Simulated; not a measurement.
## Structure search for ZrPdSe₄

All numbers below come from DFT PBE, scalar-relativistic, plane waves, PAW. All cells share a 420 eV cutoff and Γ-centred k meshes spaced at most about 0.3 Å⁻¹ (about 0.25 or finer for metals, 2π included). No spin polarisation.

The zero of energy is the elements' standard structures at the same level; no fitted shifts are applied.

All energies are static (0 K, no zero-point motion). The comparison covers the computed candidates alone. The k mesh leaves some 4 meV/atom of noise in the energy of each metallic cell. The reference form of Se is held partly by dispersion forces, which this level lacks.

Invented guesses were relaxed alike, and ends that match in structure were merged. ΔE counts from the first row. Coordination counts Se atoms around Pd and Zr (those within 1.25 times the shortest such distance or 1.15 times the sum of covalent radii; a plus sign parts nearer from farther groups; the shortest distance is added where it is long for a bond). The ends were matched against large subsets of the Crystallography Open Database and the Materials Project, so a missing match doesn't prove that a structure is unreported.

```csv
#,reached from,type and space group,atoms,Å³/atom,coordination,ΔE (meV/atom),gap on mesh (eV),in databases
1,MnFeSn4 type (I422),I422 (No. 97),6,20.2,"Zr 8, Pd 8",0,0.00,no match
2,MgAlB4 type (P6/mmm),P6/mmm (No. 191),6,20.1,"Zr 12, Pd 12 from 3.3 Å",513,0.00,no match
3,TmAlCo4 type (P-6m2),P-6m2 (No. 187),6,21.4,"Zr 9, Pd 3+12",522,0.00,no match
4,random cell,I4/mmm (No. 139),6,25.4,"Zr 8+8 from 3.5 Å, Pd 4",872,0.00,no match
5,ZrZnNi4 type (F-43m),F-43m (No. 216),6,20.3,"Zr 12, Pd 12 from 3.3 Å",904,0.00,no match
```

The lowest: Space group I422 (No. 97), tetragonal, a = 6.186 Å, c = 6.344 Å. Around Zr lie 8 Se at 2.80 Å and 2 Pd at 3.17 Å; around Pd lie 8 Se at 2.80 Å and 2 Zr at 3.17 Å; Se is surrounded by 2 Pd at 2.80 Å, 2 Zr at 2.80 Å and 1 Se at 2.92 Å. Its energy over the elements is −0.49 eV/atom. A negative formation energy is needed for stability but isn't enough: competing phases decide. An observed structure of this formula, if there is one, may be missing.

```
Zr Pd Se
1.0
    -3.09286    3.09286    3.17195
     3.09286   -3.09286    3.17195
     3.09286    3.09286   -3.17195
Zr Pd Se
1 1 4
Direct
  0.00000 0.00000 0.00000
  0.50000 0.50000 0.00000
  0.91666 0.41666 0.83331
  0.58334 0.08334 0.16669
  0.08334 0.91666 0.50000
  0.41666 0.58334 0.50000
```

The second: Space group P6/mmm (No. 191), hexagonal, a = 4.928 Å, c = 5.746 Å. Zr has 2 Pd at 2.87 Å and 12 Se at 3.13 Å; Pd is surrounded by 2 Zr at 2.87 Å and 12 Se at 3.25 Å; around Se lie 1 Se at 2.59 Å, 3 Se at 2.85 Å, 3 Zr at 3.13 Å, 1 Se at 3.16 Å and 3 Pd at 3.25 Å. Counting Se atoms around Pd and Zr, the first has Zr 8, Pd 8 and the second has Zr 12, Pd 12 from 3.3 Å. The second holds Se–Se pairs (shortest 2.59 Å); in the first the shortest Se–Se distance is 2.92 Å, near bonding range too. Cells relaxed within their symmetry can be saddle points. Some candidate types were left out of the draw beforehand, so a known form may be missing.
